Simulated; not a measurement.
What a trial cell of Te3As2 relaxes into

The calculation used an electronic-structure code, DFT PBE, scalar-relativistic, plane waves, PAW. Cutoff 420 eV, Γ-centred k mesh, Gaussian smearing, no spin polarisation in the final step.

Te3As2 was placed on the sites of a reported Mg3P2 cell (Pn-3m, No. 224), with As in place of P, Te in place of Mg, at a guessed volume.

```xyz
10
Lattice="6.7318 0.0000 0.0000 0.0000 6.7318 0.0000 0.0000 0.0000 6.7318" Properties=species:S:1:pos:R:3 pbc="T T T"
Te    0.0000    3.3659    3.3659
Te    0.0000    3.3659    0.0000
Te    3.3659    0.0000    3.3659
Te    0.0000    0.0000    3.3659
Te    3.3659    0.0000    0.0000
Te    3.3659    3.3659    0.0000
As    1.6829    1.6829    1.6829
As    1.6829    5.0488    5.0488
As    5.0488    5.0488    1.6829
As    5.0488    1.6829    5.0488
```

Cell and atoms relax at zero pressure; the relaxation can't lower the symmetry of the start.

Energies over the elements count from the elements' standard structures at the same level, with no empirical corrections.

Task: Which crystal results?

Result: It keeps Pn-3m (No. 224). Conventional cell: a = 6.903 Å. Te is coordinated by 4 As at 2.99 Å and 4 Te at 3.45 Å; around As lie 6 Te at 2.99 Å.

```cif
data_structure
_symmetry_space_group_name_H-M 'Pn-3m:1'
_symmetry_Int_Tables_number 224
_cell_length_a 6.9026
_cell_length_b 6.9026
_cell_length_c 6.9026
_cell_angle_alpha 90.000
_cell_angle_beta 90.000
_cell_angle_gamma 90.000
_cell_volume 328.88
loop_
_atom_site_label
_atom_site_type_symbol
_atom_site_symmetry_multiplicity
_atom_site_Wyckoff_symbol
_atom_site_fract_x
_atom_site_fract_y
_atom_site_fract_z
_atom_site_occupancy
Te1 Te 6 d 0.00000 0.50000 0.50000 1
As1 As 4 b 0.25000 0.25000 0.25000 1
```

Task: What are its volume, energy, density and gap?

Result: The volume per atom is 32.89 Å³, the density is 5.38 g/cm³ and the energy over the elements is 0.30 eV/atom. The gap on the 6×6×6 mesh is 0 eV (a metal).

The final run used a 6×6×6 mesh on its 10-atom cell and 0.10 eV smearing. The k mesh leaves about 4 meV/atom of noise in metals. Spin–orbit coupling is left out. Symmetry constrained the relaxation, so the result can be a saddle point.

Cost: 3 runs of about 2.6 core-minutes in all, on Intel Xeon 6975P-C (Granite Rapids) (shared hosts).